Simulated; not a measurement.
**K2Si3SnO9: ¹¹⁹Sn Mössbauer parameters**

Cell: a measured structure from the Crystallography Open Database (COD), its atoms then relaxed with PBE in this cell.

Space group P6_3/m (No. 176); a = 6.8600, c = 10.1200 Å, γ = 120.00°.

| site | Wyckoff | site symmetry | x | y | z |
| --- | --- | --- | --- | --- | --- |
| K | 4f | 3.. | 0.3333 | 0.6667 | 0.0546 |
| Si | 6h | m.. | 0.3815 | 0.2582 | 0.2500 |
| Sn | 2b | -3.. | 0.0000 | 0.0000 | 0.0000 |
| O13 | 6h | m.. | 0.4815 | 0.0833 | 0.2500 |
| O19 | 12i | 1 | 0.2541 | 0.2436 | 0.1132 |

One atom of each set is listed.

All values are calculated (DFT, r2SCAN, plane waves and PAW, scalar-relativistic, 500 eV cutoff, Γ-centred 4×4×3 k-points, Fermi–Dirac smearing 0.02 eV), not measured.

Isomer shifts (against SnO₂) follow from the electron density at the nucleus, δ = α(ρ − ρ₀), with α = 0.093 mm s⁻¹ a₀³ and ρ₀ = 183072.84 a₀⁻³ from a line fitted to 8 measured compounds at this level of theory (rms miss 0.14 mm/s). ΔE_Q = ½eQV_zz(1 + η²/3)^½ with Q = -0.132 b for the 23.9 keV state.

**Question.** Give the isomer shift and quadrupole splitting of each Sn site.

**Answer.** 

| site | atoms | first shell | ρ − ρ₀ (a₀⁻³) | δ (mm/s) | ΔE_Q (mm/s) | η |
| --- | --- | --- | --- | --- | --- | --- |
| Sn | 2 | 6 O at 2.06 Å | -2.5 | -0.23 | 0.14 | 0.00 |

The shift of Sn is typical of Sn(IV) in an ionic setting.

The largest force is 0.4 eV/Å, so the atoms aren't at the calculated equilibrium and relaxing them would move these values. Without spin–orbit coupling (the program notes it for Sn) the gradients can shift by some per cent, and by up to a factor of two, as the program warns. With these PAW files V_zz is typically within 2 to 3 % of all-electron values, but misses above 10 % occur on Sn.

The run behind this (30 atoms in its input) needed 76 s on one thread of Arm Neoverse V2. Command: `dft run input.yaml --threads 1 --pin off --max-ram 3072MiB --backend cpu --events-out ev --progress --plain --runs-dir out`. The host was shared, so the time is rough. The program was a development build.
